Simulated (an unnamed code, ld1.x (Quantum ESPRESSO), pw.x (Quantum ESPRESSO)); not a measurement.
# Equation-of-state test of one TM potential (ruthenium)

- Element: ruthenium (Ru)
- Generator: ld1.x (Quantum ESPRESSO) 7.5
- Type: norm-conserving Troullier–Martins (Kleinman–Bylander form)
- Functional: PBE
- Relativity: scalar-relativistic
- Frozen core: [Kr]
- Valence charge: 8
- Reference configuration: 4d7 5s1 5p0
- Partial waves: 5p (bound, empty): rc 4.10 bohr; 4d (bound): rc 2.00 bohr; 5s (bound): rc 2.10 bohr
- Local potential: the s channel
- Core correction: none

Crystal test: bcc Ru in pw.x 7.5, no spin, 15³ k-points, Fermi–Dirac smearing 0.01 Ry, cutoffs 70/280 Ry. The reference is all-electron LAPW (unnamed code) with the same functional, mesh and smearing; V0 and B0 come from Birch–Murnaghan fits to the pressures at five volumes. Errors are pseudo minus all-electron; Δ is the rms difference of the E(V) curves that follow from these fits, minima aligned, over ±6 % about the mean V0. Mesh and smearing are coarse, so the numbers serve the comparison and aren't converged zero-temperature values; the lattice is a test structure that the element need not adopt.

All-electron: a0 = 3.056 Å (V0 = 14.28 Å³/atom), B0 = 274.2 GPa.

**Question.** How far does the potential miss the all-electron equation of state?

**Answer.** mean pressure error (GPa): +19.93. The pressure does not cross zero within the volumes sampled, so no fit is given. The largest radius (4.10 bohr) exceeds half the bond length (2.50 bohr), so the spheres overlap, which is one possible source of error among others. This is a poor potential for the solid.

```csv
V (Å³/atom),P all-electron (GPa),P pseudo (GPa)
13.482,18.03,42.45
13.837,9.23,31.14
14.192,1.63,21.31
14.547,-4.93,12.78
14.902,-10.59,5.37
```

**Question.** At the middle volume, how do free energy and pressure move when the wave cutoff is lowered (ecutrho kept at four times it)?

**Answer.**

| cutoff (Ry) | shift of F (meV/atom) | shift of P (GPa) |
| --- | --- | --- |
| 32 | +2157.8 | -118.33 |
| 42 | +170.0 | -16.14 |
| 56 | +3.8 | +0.13 |

The run at the middle volume (120 k-points, 7 iterations) took about 16 s on one core of a shared host (Neoverse-V1, 32 threads, 247 GiB, load 22).
